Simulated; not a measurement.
Input

```yaml
crystal:
  lattice:
    - [3.5948307396, 0.0, 0.0]
    - [-1.7974153698, 3.1132147428, 0.0]
    - [0.0, 0.0, 2.2130332886]
  atoms:
    - { symbol: Be, position: [0.0, 0.0, 0.0] }
    - { symbol: Be, position: [0.3333333333, 0.6666666667, 0.5] }
    - { symbol: Be, position: [0.6666666667, 0.3333333333, 0.5] }
hamiltonian:
  xc: revpbe
  pseudopotentials:
    kind: paw
    paw:
      Be: "pseudopotentials/Be.paw"
basis:
  ecutwfc: 420
  fft_grid_basis: typed
kpoints:
  mp_grid: { grid: [13, 13, 19], shift: [0, 0, 0] }
magnetization:
  spin_polarized: false
scf:
  occupations: { method: fermi_dirac, width: 0.1 }
```

Output

```
Engine: dft, x86_64-unknown-linux-gnu
Pseudopotentials: kind: paw
Pseudopotential: Be, paw, valence charge 2, recommended cutoff 420 eV (normal) 
Functional definition: revPBE
  parameter kappa = 1.245
  parameter beta = 0.06672455060314922
  exchange = pbe_x(kappa = kappa, mu = beta*pi^2/3)
  correlation = pbe_c(beta = beta)
Crystal: 3 atoms, lattice volume = 24.767 Å³
Basis set: ecut = 420 eV, 499 PW (Γ)
Bands: 7, of which v1, the nominal top of the filled ones, is band 3 counted from 1 (2 counted from 0)
Symmetry: 24 space group operations
Space group: P6/mmm (ITA 191), of the structure as read, at distance tolerance 2.9e-5 Å
k-points: 210 of 3211
Non-local potential: Be, projectors of the file, l = 0: 2, l = 1: 2, l = 2: 1
PAW form: soft (Blöchl's): semilocal exchange-correlation on the pseudo side does not see the compensation charge
PAW frozen core: Be, regenerated for the run's functional, and the local potential with it (the file was generated under x = pbe(κ = 0.804, μ = 0.2195149727645171), c = pbe(β = 0.06672455060314922))
PAW one-centre angular grid: Be, 110 points (default); XC on 64 Gauss nodes
Initial density: superposition of atomic densities (neutral atoms: chi_scale 0, normalization atom), corrected by the library's trained network
Initial wavefunctions: pseudopotential atomic-orbital guess
Functional: x = revpbe(κ = 1.245, μ = 0.2195149727645171), c = pbe(β = 0.06672455060314922)
SCF iter   1: F=—  HF=-279.774644 eV  |F-HF|=—  |Δ(HF+E_count)|=         —  Δρ=2.39e-3  dr2=1.21e-3  ethr=1.77e-3  ⟨swp⟩=5.5  Hψ=11273  notcnv=0
SCF iter   2: F=—  HF=-279.774640 eV  |F-HF|=—  |Δ(HF+E_count)|=   4.02e-6  Δρ=1.45e-3  dr2=4.56e-4  ethr=2.02e-5  ⟨swp⟩=1.1  Hψ=3202  notcnv=0
SCF iter   3: F=—  HF=-279.774518 eV  |F-HF|=—  |Δ(HF+E_count)|=   1.22e-4  Δρ=9.63e-5  dr2=4.29e-6  ethr=7.59e-6  ⟨swp⟩=1.5  Hψ=1738  notcnv=0
SCF iter   4: F=—  HF=-279.774516 eV  |F-HF|=—  |Δ(HF+E_count)|=   1.52e-6  Δρ=2.35e-5  dr2=5.77e-8  ethr=7.14e-8  ⟨swp⟩=2.2  Hψ=2056  notcnv=0
iter 5 did not close the SCF: its close was put off for the readings that it lacked (scf_convergence_deferred on its scf_iter line)
SCF iter   5: F=-279.774516 eV  HF=-279.774516 eV  |F-HF|=2.99e-10  |Δ(HF+E_count)|=   1.83e-7  Δρ=2.80e-6  dr2=1.69e-9  ethr=9.62e-10  ⟨swp⟩=2.0  Hψ=2029  notcnv=0
SCF iter   6: F=-279.774516 eV  HF=-279.774516 eV  |F-HF|=7.96e-13  |Δ(HF+E_count)|=  8.72e-10  Δρ=1.84e-7  dr2=7.17e-12  ethr=2.82e-11  ⟨swp⟩=1.0  Hψ=4172  notcnv=0
SCF 1 converged in 6 iterations: F = -279.774516 eV  dr2 = 7.17e-12
SCF converged after 6 iterations
Free energy (F): -279.774516 eV
Harris-Foulkes:  -279.774516 eV  (|F-HF|=7.96e-13)
Internal energy: -279.756539 eV  (E = F + TS)
E sigma→0 (E₀):  -279.765528 eV
Entropy (-TS):   -0.017978 eV (-5.993 meV/atom)
Fermi energy:    8.386932 eV
--- Per-component energies (eV) ---
  E_band       = 17.585169
  E_kinetic    = 61.368777
  E_local      = 8.605334  (includes V_loc(G=0)·N_el)
  E_nonlocal   = 12.838340
  E_hartree    = 0.095708
  E_xc         = -58.812660
  E_vxc        = -61.581617  (∫ρ·V_xc dr)
  E_paw        = -180.580547  (= ΣΔE_a)
  E_vpaw       = -3.837081  (= ΣTr[D̂ρ^β])
  E_aug_tail   = -0.000002  (compensation charges beyond the density's cutoff)
  E_ewald      = -123.253722
  E_core_change = -0.017768  (= ΣΔE_core)
  E_smearing   = -0.017978  (= −TS)
  E_closure    = 0.000000  (closes the sum)
  Σ components = -279.774516   (vs F -279.774516, Δ=0.00e0)
```

Time and hardware: the run behind this (3 atoms in its input) needed 0.64 s on 2 threads (processor not recorded). The program was a development build.
